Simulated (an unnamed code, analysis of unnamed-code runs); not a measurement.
# Reproducing a measured zero-phonon line: H2 (N-V-N)- centre in diamond, part 2 of 3

Aim: the zero-phonon line of the H2 (N-V-N)- centre in diamond, to be set beside the measurement. Set-up: PBEsol, 216-site cell, PBEsol lattice, 420 eV, k: the zone centre alone. The model is a cell of 216 host atoms with 1 site emptied, N put on another atom's site and N put on another atom's site. The excitation energy is a difference of total energies with one electron moved up within one spin channel. A larger cell tests how far the defect's images disturb the number.

unnamed code; PBEsol, 216-site cell, PBEsol lattice, 420 eV, k: the zone centre alone.

So far, integral of the absolute spin density (μB): step 2 (relaxation, charge −1) 1.15.

## (3) Ground state

Both spins' levels are needed to pick the two between which the electron moves, so the ground state is solved with empty bands.

This step: plane-wave PAW DFT, PBEsol; single point of a defect supercell.

The input, ground/input.yaml:

```yaml
crystal:
  lattice:
    - [10.66142552, 0.0, 0.0]
    - [0.0, 10.66142552, 0.0]
    - [0.0, 0.0, 10.66142552]
  atoms:
    - { symbol: C, position: [-3.2872e-05, 9.898e-05, 0.166758697] }
    - { symbol: C, position: [-3.3785e-05, 0.166648632, 0.000209385] }
    - { symbol: C, position: [0.166721312, -4.6684e-05, 6.2865e-05] }
    - { symbol: C, position: [0.166935388, 0.167005691, 0.167116012] }
    - { symbol: C, position: [0.083462657, 0.083573851, 0.25018116] }
    - { symbol: C, position: [0.083461513, 0.250070193, 0.08368592] }
    - { symbol: C, position: [0.250089763, 0.083524042, 0.083635052] }
    - { symbol: C, position: [0.250563792, 0.250656438, 0.250768308] }
    - { symbol: C, position: [0.000118859, -4.7425e-05, 0.500063143] }
    - { symbol: C, position: [0.000245503, 0.166870146, 0.333464235] }
    - { symbol: C, position: [0.16677258, 0.000319604, 0.333386385] }
    - { symbol: C, position: [0.166329672, 0.166243814, 0.500355479] }
    - { symbol: C, position: [0.083229915, 0.082962649, 0.583458143] }
    - { symbol: C, position: [0.083774174, 0.250288446, 0.417051566] }
    - { symbol: C, position: [0.250184912, 0.083614753, 0.416968246] }
    - { symbol: C, position: [0.248843139, 0.248918449, 0.5837528] }
    - { symbol: C, position: [-3.3722e-05, -0.000193193, 0.833367839] }
    - { symbol: C, position: [-8.7222e-05, 0.166406379, 0.666866629] }
    - { symbol: C, position: [0.166771488, -0.000413946, 0.666740135] }
    - { symbol: C, position: [0.166623732, 0.166400336, 0.833615081] }
    - { symbol: C, position: [0.083281456, 0.083191141, 0.916825115] }
    - { symbol: C, position: [0.083041308, 0.249634588, 0.750380966] }
    - { symbol: C, position: [0.249912916, 0.082836071, 0.750220864] }
    - { symbol: C, position: [0.249912747, 0.249794597, 0.917179996] }
    - { symbol: C, position: [0.000245983, 0.333353573, 0.166980695] }
    - { symbol: C, position: [0.000119785, 0.49995347, 6.2696e-05] }
    - { symbol: C, position: [0.166771905, 0.333276103, 0.000430796] }
    - { symbol: C, position: [0.166330849, 0.500245514, 0.166354128] }
    - { symbol: C, position: [0.083773982, 0.416940808, 0.250400692] }
    - { symbol: C, position: [0.083230301, 0.583347208, 0.083073113] }
[... 77 lines left out ...]
    - { symbol: "N", position: [0.409057104, 0.40908082, 0.590937512] }
    - { symbol: "N", position: [0.409055095, 0.590830475, 0.409189522] }
[... 98 lines left out ...]
    - { symbol: C, position: [0.666739409, 0.666319831, 0.83307205] }
    - { symbol: C, position: [0.666740911, 0.83296243, 0.666429351] }
    - { symbol: C, position: [0.833488109, 0.666503136, 0.666613527] }
    - { symbol: C, position: [0.833288392, 0.833141129, 0.833252206] }
    - { symbol: C, position: [0.749891294, 0.74981857, 0.916606038] }
    - { symbol: C, position: [0.749892557, 0.916496629, 0.749928189] }
    - { symbol: C, position: [0.916811878, 0.749788778, 0.74989998] }
    - { symbol: C, position: [0.916594028, 0.916537279, 0.916647727] }
total_charge: -1
basis:
  ecutwfc: 420
  xc_grid: 2
hamiltonian:
  xc: pbesol
kpoints:
  mp_grid: { grid: [1, 1, 1] }
magnetization:
  spin_polarized: true
  initial_magnetization: 1
  spin_locking: { lock_magnetization: hard }
scf:
  occupations: { method: fermi_dirac, width: 0.01 }
  max_iter: 120
  n_extra_bands: 20
  lower_state_search: "off"
output:
  forces: true
  eigenvalues: true
  eigenstates: { localisation: true }
checkpoint:
  read: "../relax.run"
  write: "../ground.run"
  compress: false
  write_wavefunctions: true
  write_every: 100000
```

Run with:

```sh
dft run input.yaml --threads 32 --pin off --max-ram 84787MiB --backend cuda --events-out ev --progress --plain --runs-dir out --max-vram 78GiB
```

Numbers of over 12 decimals in the logs are rounded to 6 here.

The program printed:

```text
[...]
Warning: the atoms were moved onto the symmetric positions of the space group found under crystal.symmetry.tolerance 1.0e-5 (fractional; [...]
Warning: the band count 452 (scf.n_extra_bands) hosts the net moment |M| = 1.0000 μB (N_el = 863) but caps the reachable moment at 2·n_bands − N_el = 41.0000 μB, below the 647 bands that the automatic rule leaves for it — a moment growing past the seed, or [...]
Warning: checkpoint.read: the run can stay near the saved state's solution: 69 site(s) moved relative to the saved geometry (max |Δs| = 6.194e-6 fractional); [...]
[...]
device memory: the entry about to start is reckoned to put 7.8 GiB on a device that reports 158.0 GiB free (of which the cap on the GPU budget leaves the run 78.0 GiB)
GPU FFT provider: cuFFT
GPU libraries: cuBLAS 13.8.1, cuFFT 12.4.0, cuSOLVER 12.3.2
[...]
SCF iter   4: F=-53275.061547 eV  HF=-53275.061547 eV  |Δ(HF+E_count)|=   1.16e-9  Δρ=7.08e-8 (↑6.84e-8 ↓7.08e-8)  dr2=1.61e-10  dr2_m=1.62e-11  M=1.000 μB ∫|m|=1.147 μB  Hψ=1818
SCF 1 converged in 4 iterations: F = -53275.061547 eV  dr2 = 1.61e-10
[...]
SCF converged after 4 iterations
Magnetization: 1.0000 μB (432.0000 up, 431.0000 down)
Absolute magnetization: 1.1468 μB (∫|ρ↑−ρ↓|, with the PAW one-centre terms)
[...]
Per-site moments (μB) at R_I (Å): [(7.915020096134917e-6, 0.634577), (7.915020096155293e-6, 0.634577), (1.1689216880859656e-5, 0.634559), [... 6 left out ...]
Free energy (F): -53275.061547 eV
[...]
Internal energy: -53275.061547 eV  (E = F + TS)
E sigma→0 (E₀):  -53275.061547 eV
Fermi energy:    16.179892 (↑ 16.589721, ↓ 15.910257) eV
[...]
--- Forces (eV/Å), atoms counted from 1 ---
  atom   1  C      0.00022440     0.00003745     0.00009806
  atom   2  C      0.00022440     0.00009806     0.00003745
  [... 4 atoms left out ...]
  [... 209 more lines of this table ...]
  max |Σ_I F_I| component: 2.26e-6 eV/Å
--- Band table (eV) ---
[...]
```

Run time: 2.8 s. Hardware: 1 × NVIDIA GB200 with 32 threads of Arm Neoverse V2, shared host; peak memory 1.3 GiB; 11 s of CPU time.

This step gave:

| Item | Value |
| --- | --- |
| free energy | -53275.0615 eV |
| total moment | 1 μB |
| integral of the absolute spin density | 1.147 μB |
| spin contamination | 0.004461 |

From eigenstates.tsv, first k-point; energies on the run's zero. The participation number counts the atoms that a state is spread over, of 215; bands count from 0.

```
spin  band  energy (eV)  occupation  participation  largest share on  share
down   425       12.056        1.00           44.6              N108   0.08
down   426       13.021        1.00           44.6              N108   0.10
down   427       13.247        1.00          208.0              C110   0.01
down   428       13.252        1.00          194.8              C110   0.02
down   429       13.795        1.00           14.9              N108   0.18
down   430       15.239        1.00            8.6              C110   0.23
down   431       16.582        0.00            6.1              C110   0.28
down   432       17.406        0.00          190.7                C3   0.01
down   433       17.421        0.00          198.1                C1   0.01
down   434       17.441        0.00          189.8                C7   0.01
down   435       17.463        0.00          193.0                C3   0.01
  up   426       13.018        1.00           45.2              N108   0.10
  up   427       13.214        1.00          182.7              C110   0.02
  up   428       13.227        1.00          204.3              C110   0.01
  up   429       13.792        1.00           14.8              N108   0.18
  up   430       14.716        1.00           10.1              C110   0.20
  up   431       15.778        1.00            5.6              C110   0.29
  up   432       17.404        0.00          190.4                C3   0.01
  up   433       17.419        0.00          198.4                C1   0.01
  up   434       17.433        0.00          191.5                C4   0.01
  up   435       17.460        0.00          193.5                C3   0.01
  up   436       17.485        0.00          185.9                C3   0.01
```

Under PBEsol at the zone centre alone, the highest filled state is spin up, spread over 6 of 215 atoms, and the lowest empty one, 0.80 eV above it, is spin down, spread over 6 of 215 atoms.

The largest moments in the atoms' spheres: C111 0.18, C110 0.18, C80 0.01, C142 0.01, C157 0.01, C189 0.01 μB.

## (4) Excited state at the ground state's structure

One electron is moved to the upper level and held there by its overlap; at the ground state's structure the energy difference is the vertical absorption.

This step: plane-wave PAW DFT, PBEsol; single point of a defect supercell.

excited/input.yaml, as its differences from ground/input.yaml of step 3:

```diff
@@ -61,4 +61,9 @@
 scf:
-  occupations: { method: fermi_dirac, width: 0.01 }
-  max_iter: 120
+  occupations:
+    method: fermi_dirac
+    width: 0.01
+    excite:
+      from: { channel: down, k: 0, band: v2, track: overlap }
+      to: { channel: down, k: 0, band: v1, track: overlap }
+  max_iter: 150
   n_extra_bands: 20
@@ -67,7 +72,5 @@
   forces: true
-  eigenvalues: true
-  eigenstates: { localisation: true }
 checkpoint:
-  read: "../relax.run"
-  write: "../ground.run"
+  read: "../ground.run"
+  write: "../excited.run"
   compress: false
```

The program printed:

```text
[...]
GPU FFT provider: cuFFT
GPU libraries: cuBLAS 13.8.1, cuFFT 12.4.0, cuSOLVER 12.3.2
[...]
Crystal: 215 atoms, lattice volume = 1211.842 Å³
Basis set: ecut = 420 eV, 23703 PW (Γ), exchange–correlation on 144×144×144 points (8 copies of the dense FFT grid, shifted against one another)
Bands: 452, of which v1, the nominal top of the filled ones, is band 432 counted from 1 (431 counted from 0)
Symmetry: 4 space group operations
[...]
k-points: 1
Excitation: hole v2 ↓ at k 0, (0, 0, 0); particle v1 ↓ at k 0, (0, 0, 0); 1.000000e0 electrons a cell; the bands as a deck names them, k counted from 0 among the points solved; in brackets its point in fractional reciprocal coordinates
[...]
GPU buffer pool allocated for 373248 grid points (all kernels)
[...]
Magnetization: 1.0000 μB (432.0000 up, 431.0000 down)
Absolute magnetization: 1.1534 μB (∫|ρ↑−ρ↓|, with the PAW one-centre terms)
[...]
Per-site moments (μB) at R_I (Å): [(2.9295188308154487e-5, 0.634577), (2.9295188308151963e-5, 0.634577), (4.404495006130273e-5, 0.634559), [... 6 left out ...]
Free energy (F): -53273.730260 eV
[...]
Internal energy: -53273.730260 eV  (E = F + TS)
E sigma→0 (E₀):  -53273.730260 eV
Fermi energy:    16.713710 (↑ 16.716313, ↓ 15.554150) eV  (of the remaining states, beside the excitation)
[...]
--- Forces (eV/Å), atoms counted from 1 ---
  atom   1  C      0.00152714    -0.00040198     0.00308175
  atom   2  C      0.00152714     0.00308175    -0.00040198
  [... 4 atoms left out ...]
  [... 209 more lines of this table ...]
  max |Σ_I F_I| component: 2.04e-5 eV/Å
--- Band table (eV) ---
[...]
[key lines of the parts left out:]
Converged-ψ floor refinement (derivative, response, wavefunction or occupation consumer): ⟨swp⟩=2.0  Hψ=1820  notcnv=0
SCF converged after 10 iterations
```

Wall time 2.7 s (1 × NVIDIA GB200 with 32 threads); peak memory 1.4 GiB; 6.1 s of CPU time.

Read from the output:

* free energy: -53273.7303 eV
* total moment: 1 μB
* integral of the absolute spin density: 1.153 μB
* spin contamination: 0.007874

The value for the integral of the absolute spin density stays at 1.15 μB, as in step 3 (changed since: other occupations).

## (5) Relaxation in the excited state

The zero-phonon line joins two minima, so the atoms are relaxed with the electron held in the upper level.

This step: plane-wave PAW DFT, PBEsol; Delta-SCF with one electron moved between two levels, relaxation of all atoms.

excited_relax/input.yaml, as its differences from excited/input.yaml of step 4:

```diff
@@ -74,3 +74,3 @@
   read: "../ground.run"
-  write: "../excited.run"
+  write: "../excited_relax.run"
   compress: false
@@ -78 +78,5 @@
   write_every: 100000
+relax:
+  f_tol: 0.02
+  max_steps: 50
+  escape_saddle: false
```

The program printed:

```text
[...]
Crystal: 215 atoms, lattice volume = 1211.842 Å³
Basis set: ecut = 420 eV, 23703 PW (Γ), exchange–correlation on 144×144×144 points (8 copies of the dense FFT grid, shifted against one another)
Bands: 452, of which v1, the nominal top of the filled ones, is band 432 counted from 1 (431 counted from 0)
Symmetry: 4 space group operations
[...]
k-points: 1
[...]
SCF iter   2: F=—  HF=-53275.061547 eV  |Δ(HF+E_count)|=  4.58e-10  Δρ=5.29e-8 (↑5.12e-8 ↓5.29e-8)  dr2=1.08e-10  dr2_m=7.98e-12  M=1.000 μB ∫|m|=1.147 μB  Hψ=938
[...]
SCF 1 converged in 10 iterations: F = -53273.730260 eV  dr2 = 3.96e-9
[...]
relax step   1: F+E_penalty+E_count = -53273.73025963 eV  Δ(F+E_penalty+E_count) = +0.000e0 eV  max|allowed force component| = 1.634e0 eV/Å  Δτ_max = 0.0000 Å  (10 SCF iters, accepted)
[...]
Absolute magnetization: 1.1448 μB (∫|ρ↑−ρ↓|, with the PAW one-centre terms)
[...]
Per-site moments (μB) at R_I (Å): [(1.9266061824093908e-5, 0.634823), (1.926606182409677e-5, 0.634823), (3.526075506575159e-5, 0.634781), [... 6 left out ...]
Free energy (F): -53273.989770 eV
[...]
Internal energy: -53273.989770 eV  (E = F + TS)
E sigma→0 (E₀):  -53273.989770 eV
[...]
--- Forces (eV/Å), atoms counted from 1 ---
  atom   1  C      0.00038041     0.00007475     0.00004159
  atom   2  C      0.00038041     0.00004159     0.00007475
  [... 4 atoms left out ...]
  [... 209 more lines of this table ...]
  max |Σ_I F_I| component: 1.42e-6 eV/Å
--- Band table (eV) ---
[...]
--- Relaxed structure (5 steps of the walk, 5 accepted, 0 SCFs on fresh bases) ---
  F+E_penalty+E_count = -53273.98976987 eV   max|allowed force component| = 5.381e-3 eV/Å
  atoms:
    - { symbol: C, position: [-5.030593230555005e-5, -1.491089927637708e-5, 0.166790] }
    - { symbol: C, position: [-5.030593230561428e-5, 0.166680, 9.51909379329543e-5] }
    [... 4 atoms left out ...]
  [... 209 more lines of this table ...]
[key lines of the parts left out:]
SCF converged after 6 iterations
Magnetization: 1.0000 μB (432.0000 up, 431.0000 down)
```

Elapsed: 7.9 s, on 1 × NVIDIA GB200 with 32 threads; peak memory 1.5 GiB.

(Continued in part 3 of 3.)

[Logs are printed without paths, hosts, clocks, repeated set-up lines and the standing remarks that a program may print on its own settings, such as how far it seeks lower states.]

[Hosts, paths, dates, database ids (printed as entryN), source tags and the programs' standing remarks are cut or masked in the printed files.]

[For some hosts the program warned that the k-mesh of the response run may be too coarse for force constants and the static dielectric constant; such warnings are not shown here.]
